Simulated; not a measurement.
# BaF2 (fluorite type): independent-particle optics, part 3 of 3

How does BaF2 (fluorite type) absorb light if electrons and holes don't interact? The runs, in order: HSE06 for the gap; optics with PBE on 6×6×6; optics with r2SCAN on 6×6×6; optics with PBE and scissors to the HSE06 gap on 6×6×6; optics with PBE with spin-orbit coupling on 4×4×4.

Plane waves, PAW; no local fields, no excitons; no spin-orbit coupling unless a run is so named. Earlier steps stand in the parts before.

## (6) Optics, PBE with spin-orbit coupling

File input.yaml:

```yaml
crystal:
  lattice:
    - [0.0, 3.0971637718, 3.0971637718]
    - [3.0971637718, 0.0, 3.0971637718]
    - [3.0971637718, 3.0971637718, 0.0]
  atoms:
    - { symbol: Ba, position: [0.0, 0.0, 0.0] }
    - { symbol: F, position: [0.25, 0.25, 0.25] }
    - { symbol: F, position: [0.75, 0.75, 0.75] }
kpoints:
  mp_grid: { grid: [4, 4, 4] }
hamiltonian:
  xc: pbe
scf:
  occupations: { method: fixed }
  n_extra_bands: 28
magnetization:
  noncollinear: true
  spin_orbit: true
output:
  optics: { e_range: [0, 24], de: 0.05, sigma: 0.1, bands: scf }
```

The run is started by

```sh
$ dft run input.yaml --threads 4 --pin off --max-ram 3686MiB --backend cpu --events-out ev --progress --plain --runs-dir out
```

Output:

```text
Warning: RAYON_NUM_THREADS=4 ignored (pool sized by the plan → 4); use --threads N
scf.n_extra_bands = 28 over 24 filled bands (N_el = 24.0): the run solves 52 bands
Engine: dft, aarch64-unknown-linux-gnu
Pseudopotentials: kind: paw_fr
Pseudopotential: Ba, paw_fr, valence charge 10, recommended cutoff 420 eV (normal), Ba.paw#standard-fr
Pseudopotential: F, paw_fr, valence charge 7, recommended cutoff 420 eV (normal), F.paw#standard-fr
Functional definition: PBE
  parameter kappa = 0.804
  parameter beta = 0.06672455060314922
  exchange = pbe_x(kappa = kappa, mu = beta*pi^2/3)
  correlation = pbe_c(beta = beta)
non-collinear run that drives no moment, with spin-orbit: no starting moment large enough to seed its density (crystal.atoms[].spin), no starting occupations that ask for one, no magnetisation constraint and no magnetic field, so the semilocal B_xc is pinned to zero
Crystal: 3 atoms, lattice volume = 59.419 Å³
Basis set: ecut = 420 eV, 1211 PW (Γ)
Bands: 52, of which v1, the nominal top of the filled ones, is band 24 counted from 1 (23 counted from 0)
Symmetry: 48 space group operations + 48 with time reversal
Magnetic group: BNS 225.117 (UNI 1619), of the structure as read, at distance tolerance 3.9e-5 Å
k-points: 8 of 64
Projection manifold: j_resolved (fully-relativistic pseudo-atomic orbitals)
Non-local potential: Ba, projectors of the file, l = 0: 3, l = 1: 4, l = 2: 4, l = 3: 4
Non-local potential: F, projectors of the file, l = 0: 2, l = 1: 4, l = 2: 2
PAW form: soft (Blöchl's): semilocal exchange-correlation on the pseudo side does not see the compensation charge
PAW one-centre angular grid: Ba, 194 points (default); XC on 64 Gauss nodes
PAW one-centre angular grid: F, 110 points (default); XC on 64 Gauss nodes
Initial density: superposition of atomic densities (chi_scale 0.1, normalization cell, long waves kept (reshape's long-wave potential 0.00 eV rms))
Initial wavefunctions: pseudopotential atomic-orbital guess
Functional: x = pbe(κ = 0.804, μ = 0.2195149727645171), c = pbe(β = 0.06672455060314922)
SCF iter   1: F=—  HF=-7579.988583 eV  |F-HF|=—  |Δ(HF+E_count)|=         —  Δρ=1.41e-1  dr2=1.06e1  dr2_m=0.00e0 (ungated)  ethr=3.10e-3  |M|=0.00e0 ∫|m|=0.00e0 μB  |m|>n=0.0e0 m-floor=0.0e0 τ_xc=0.0e0  β_m=0.30  ⟨swp⟩=8.6  Hψ=942  notcnv=0  defer=184
preconditioner: auto → none  [insulator: Δε(μ)=4.384 eV  Ē_g=18.584 eV  n_scr=14 (ndim 8)  ℏωp=22.6 eV  f_vac=0.000  ε∞_Penn≈2.5]
SCF iter   2: F=—  HF=-7577.275662 eV  |F-HF|=—  |Δ(HF+E_count)|=    2.71e0  Δρ=2.97e-2  dr2=6.72e-1  dr2_m=0.00e0 (ungated)  ethr=3.10e-3  |M|=0.00e0 ∫|m|=0.00e0 μB  |m|>n=0.0e0 m-floor=0.0e0 τ_xc=0.0e0  β_m=0.30  ⟨swp⟩=4.8  Hψ=442  notcnv=0  defer=184
SCF iter   3: F=—  HF=-7577.157266 eV  |F-HF|=—  |Δ(HF+E_count)|=   1.18e-1  Δρ=1.47e-2  dr2=2.22e-1  dr2_m=0.00e0 (ungated)  ethr=2.80e-3  |M|=0.00e0 ∫|m|=0.00e0 μB  |m|>n=0.0e0 m-floor=0.0e0 τ_xc=0.0e0  β_m=0.50  ⟨swp⟩=3.4  Hψ=249  notcnv=0  defer=182
SCF iter   4: F=—  HF=-7577.162761 eV  |F-HF|=—  |Δ(HF+E_count)|=   5.49e-3  Δρ=3.51e-3  dr2=5.31e-3  dr2_m=0.00e0 (ungated)  ethr=9.24e-4  |M|=0.00e0 ∫|m|=0.00e0 μB  |m|>n=0.0e0 m-floor=0.0e0 τ_xc=0.0e0  β_m=0.67  ⟨swp⟩=3.1  Hψ=277  notcnv=0  defer=182
SCF iter   5: F=—  HF=-7577.168309 eV  |F-HF|=—  |Δ(HF+E_count)|=   5.55e-3  Δρ=9.76e-4  dr2=5.15e-4  dr2_m=0.00e0 (ungated)  ethr=2.21e-5  |M|=0.00e0 ∫|m|=0.00e0 μB  |m|>n=0.0e0 m-floor=0.0e0 τ_xc=0.0e0  β_m=0.70  ⟨swp⟩=4.5  Hψ=356  notcnv=0  defer=190
SCF iter   6: F=—  HF=-7577.168164 eV  |F-HF|=—  |Δ(HF+E_count)|=   1.45e-4  Δρ=1.10e-4  dr2=9.55e-6  dr2_m=0.00e0 (ungated)  ethr=2.15e-6  |M|=0.00e0 ∫|m|=0.00e0 μB  |m|>n=0.0e0 m-floor=0.0e0 τ_xc=0.0e0  β_m=0.85  ⟨swp⟩=2.9  Hψ=205  notcnv=0  defer=190
SCF iter   7: F=—  HF=-7577.168163 eV  |F-HF|=—  |Δ(HF+E_count)|=   1.14e-6  Δρ=4.20e-5  dr2=1.42e-6  dr2_m=0.00e0 (ungated)  ethr=3.98e-8  |M|=0.00e0 ∫|m|=0.00e0 μB  |m|>n=0.0e0 m-floor=0.0e0 τ_xc=0.0e0  β_m=0.74  ⟨swp⟩=2.4  Hψ=211  notcnv=0  defer=188
SCF iter   8: F=—  HF=-7577.168163 eV  |F-HF|=—  |Δ(HF+E_count)|=   5.82e-8  Δρ=1.31e-5  dr2=1.39e-7  dr2_m=0.00e0 (ungated)  ethr=5.92e-9  |M|=0.00e0 ∫|m|=0.00e0 μB  |m|>n=0.0e0 m-floor=0.0e0 τ_xc=0.0e0  β_m=0.87  ⟨swp⟩=2.6  Hψ=201  notcnv=0  defer=190
SCF iter   9: F=—  HF=-7577.168163 eV  |F-HF|=—  |Δ(HF+E_count)|=   4.35e-8  Δρ=1.78e-6  dr2=2.25e-9  dr2_m=0.00e0 (ungated)  ethr=5.81e-10  |M|=0.00e0 ∫|m|=0.00e0 μB  |m|>n=0.0e0 m-floor=0.0e0 τ_xc=0.0e0  β_m=0.87  ⟨swp⟩=2.0  Hψ=178  notcnv=0  defer=188
SCF iter  10: F=—  HF=-7577.168163 eV  |F-HF|=—  |Δ(HF+E_count)|=  9.60e-10  Δρ=2.03e-7  dr2=2.11e-11  dr2_m=0.00e0 (ungated)  ethr=9.36e-12  |M|=0.00e0 ∫|m|=0.00e0 μB  |m|>n=0.0e0 m-floor=0.0e0 τ_xc=0.0e0  β_m=0.94  ⟨swp⟩=2.0  Hψ=211  notcnv=0  defer=188
SCF iter  11: F=-7577.168163 eV  HF=-7577.168163 eV  |F-HF|=1.82e-12  |Δ(HF+E_count)|=  7.28e-12  Δρ=1.18e-8  dr2=9.75e-14  dr2_m=0.00e0 (ungated)  ethr=1.00e-12  |M|=0.00e0 ∫|m|=0.00e0 μB  |m|>n=0.0e0 m-floor=0.0e0 τ_xc=0.0e0  ⟨swp⟩=13.1  Hψ=1593  notcnv=0
SCF 1 converged in 11 iterations: F = -7577.168163 eV  dr2 = 9.75e-14
Optics k sum: 0 of 8 k-points
[...]
SCF converged after 11 iterations
Magnetization: |M| = 0.0000 μB,  M = (+0.0000, +0.0000, +0.0000) μB
Absolute magnetization: 0.0000 μB (∫|m|)
  site 0: m = (+0.0000, +0.0000, +0.0000) μB, |m| = 0.0000 μB  (R = 1.11 Å)
  site 1: m = (+0.0000, +0.0000, +0.0000) μB, |m| = 0.0000 μB  (R = 1.11 Å)
  site 2: m = (+0.0000, +0.0000, +0.0000) μB, |m| = 0.0000 μB  (R = 1.11 Å)
Free energy (F): -7577.168163 eV
Harris-Foulkes:  -7577.168163 eV  (|F-HF|=1.82e-12)
Internal energy: -7577.168163 eV  (E = F + TS)
E sigma→0 (E₀):  -7577.168163 eV
Fermi energy:    3.168983 eV
--- Per-component energies (eV) ---
  E_band       = -101.256068
  E_kinetic    = 583.995160
  E_local      = -1548.448572  (includes V_loc(G=0)·N_el)
  E_nonlocal   = 203.502124
  E_hartree    = 585.380357
  E_xc         = -330.134579
  E_vxc        = -343.203045  (∫ρ·V_xc dr)
  E_paw        = -5631.184840  (= ΣΔE_a)
  E_vpaw       = -167.866594  (= ΣTr[D̂ρ^β])
  E_aug_tail   = 0.004139  (compensation charges beyond the density's cutoff)
  E_ewald      = -1440.281951
  E_smearing   = -0.000000  (= −TS)
  E_closure    = -0.000000  (closes the sum)
  Σ components = -7577.168163   (vs F -7577.168163, Δ=0.00e0)
--- Band table (eV; the first three rows and the last of 8) ---
  k-point 0: bands = ["-19.7858", "-19.7858", "-15.7834", "-15.7834", "-15.7086", "-15.7086", "-6.0597", "-6.0597", "-4.0238", "-4.0238", "-4.0238", "-4.0238", "1.6406", "1.6406", "1.6824", "1.6824", "1.6824", "1.6824", "2.9701", "2.9701", "3.0999", "3.0999", "3.0999", "3.0999", "9.9982", "9.9982", "12.4391", "12.4391", "12.4391", "12.4391", "14.6161", "14.6161", "14.6161", "14.6161", "14.7035", "14.7035", "15.7335", "15.7335", "15.7335", "15.7335", "15.7744", "15.7744", "16.3451", "16.3451", "16.4864", "16.4864", "16.4864", "16.4864", "16.5277", "16.5277", "20.0345", "20.0345"]
  k-point 1: bands = ["-19.6777", "-19.6777", "-15.8691", "-15.8691", "-15.8089", "-15.8089", "-6.1143", "-6.1143", "-4.1382", "-4.1382", "-4.1213", "-4.1213", "1.8673", "1.8673", "1.9041", "1.9041", "2.2227", "2.2227", "2.7267", "2.7267", "2.9572", "2.9572", "3.0560", "3.0560", "11.1510", "11.1510", "12.4008", "12.4008", "12.4036", "12.4036", "13.9709", "13.9709", "14.6718", "14.6718", "14.7214", "14.7214", "15.2893", "15.2893", "16.0394", "16.0394", "16.0438", "16.0438", "16.2829", "16.2829", "16.2842", "16.2842", "16.4716", "16.4716", "16.5936", "16.5936", "18.6727", "18.6727"]
  k-point 2: bands = ["-19.5603", "-19.5603", "-16.0236", "-16.0236", "-15.8505", "-15.8505", "-6.1641", "-6.1641", "-4.2349", "-4.2349", "-4.2127", "-4.2127", "2.0571", "2.0571", "2.0860", "2.0860", "2.4985", "2.4985", "2.7686", "2.7686", "2.9292", "2.9292", "3.0560", "3.0560", "12.3255", "12.3255", "12.4218", "12.4218", "12.4598", "12.4598", "12.7093", "12.7093", "14.8313", "14.8313", "14.8651", "14.8651", "15.7506", "15.7506", "15.7846", "15.7846", "16.2977", "16.2977", "16.3436", "16.3436", "16.4489", "16.4489", "16.5314", "16.5314", "16.7444", "16.7444", "17.1844", "17.1844"]
  k-point 7: bands = ["-19.4801", "-19.4801", "-16.0052", "-16.0052", "-15.9994", "-15.9994", "-6.2077", "-6.2077", "-4.3905", "-4.3905", "-4.1775", "-4.1775", "1.9372", "1.9372", "2.5305", "2.5305", "2.7813", "2.7813", "2.8539", "2.8539", "2.8584", "2.8584", "2.9412", "2.9412", "10.7395", "10.7395", "12.9773", "12.9773", "13.1231", "13.1231", "13.1650", "13.1650", "15.2430", "15.2430", "15.6190", "15.6190", "15.6665", "15.6665", "16.0992", "16.0992", "16.1257", "16.1257", "16.2112", "16.2112", "16.3114", "16.3114", "16.6483", "16.6483", "18.2655", "18.2655", "18.6625", "18.6625"]
```

It took 40 s on 4 threads of Arm Neoverse N1, shared host; peak memory 0.75 GiB.

optics.tsv begins:

```
# eps_inf(xx yy zz) = 2.274707 2.274707 2.274707
# eps_inf_bands = summed_by_request
# eps_inf_summed_bands(xx yy zz) = 2.274707 2.274707 2.274707
# eps2_relative_error = 0.0031
# eps_inf_relative_error = 0.0037
# f_sum_n_eff(xx yy zz) = 10.358996 10.358996 10.358996 of n_electrons = 24.000000
# n_bands = 52
# valid_up_to_ev = 13.828456
# least_direct_gap_ev = 6.898302e0 at k(fractional) = 0.000000 0.000000 0.000000, k_point = 0, channel = 0, bands = 23 24 (counted from 0)
```

The dielectric function from optics.tsv (isotropic), one row in 9 (narrow peaks fall between the rows), cut at 13.8 eV, above which the bands summed leave lines out:

```csv
E (eV),ε₂ xx,ε₁ xx
6.70,0.00,3.12
7.15,0.24,3.45
7.60,0.49,3.67
8.05,0.94,3.75
8.50,1.04,3.71
8.95,1.92,3.80
9.40,2.67,5.29
9.85,5.04,2.96
10.30,3.86,1.85
10.75,3.34,0.31
11.20,1.98,0.51
11.65,1.91,2.46
12.10,2.23,0.19
12.55,2.00,1.39
13.00,1.94,0.04
13.45,1.24,0.28
```

Tallest peaks of ε₂ in the range shown: 5.0 at 9.85 eV, 4.0 at 10.35 eV, 3.5 at 10.65 eV.

## (7) The levels side by side

```tsv
level	mesh	least direct gap on the mesh (eV)	ε∞	tallest peak of ε₂	time
PBE	6×6×6	6.94	2.52	5.9 at 19.60 eV	7.7 s
r2SCAN	6×6×6	7.52	2.38	6.0 at 20.55 eV	15 s
PBE + 1.94 eV scissors	6×6×6	8.88	2.33	5.8 at 21.55 eV	8.1 s
PBE with spin-orbit coupling	4×4×4	6.90	2.27	5.0 at 9.85 eV (complete to 13.8 eV)	40 s
```

## (8) Summary of results

What follows sums up all 3 parts.

| quantity | value |
| --- | --- |
| ε∞, PBE | 2.52 |
| ε∞, r2SCAN | 2.38 |
| ε∞, PBE + 1.94 eV scissors | 2.33 |
| ε∞, PBE with spin-orbit coupling | 2.27 |
| tallest peak of ε₂, PBE | 5.9 at 19.60 eV |
| tallest peak of ε₂, r2SCAN | 6.0 at 20.55 eV |
| tallest peak of ε₂, PBE + 1.94 eV scissors | 5.8 at 21.55 eV |
| tallest peak of ε₂, PBE with spin-orbit coupling | 5.0 at 9.85 eV (complete to 13.8 eV) |
| HSE06 direct gap | 8.88 eV |

What this shows: PBE + 1.94 eV scissors has the widest direct gap (8.88 eV) and PBE with spin-orbit coupling the narrowest (6.90 eV); ε∞ is 2.33 and 2.27; the spin-orbit run sums fewer bands, so its ε∞ isn't like for like. Spin-orbit coupling moves the direct gap by -0.04 eV; ε∞ doesn't compare between these two runs, as the bands summed differ. The meshes differ between the runs, and peak heights and places move with the mesh, so part of any difference isn't the level's. Local fields and excitons are left out: both change ε∞, and without excitons the onset lacks its lines.
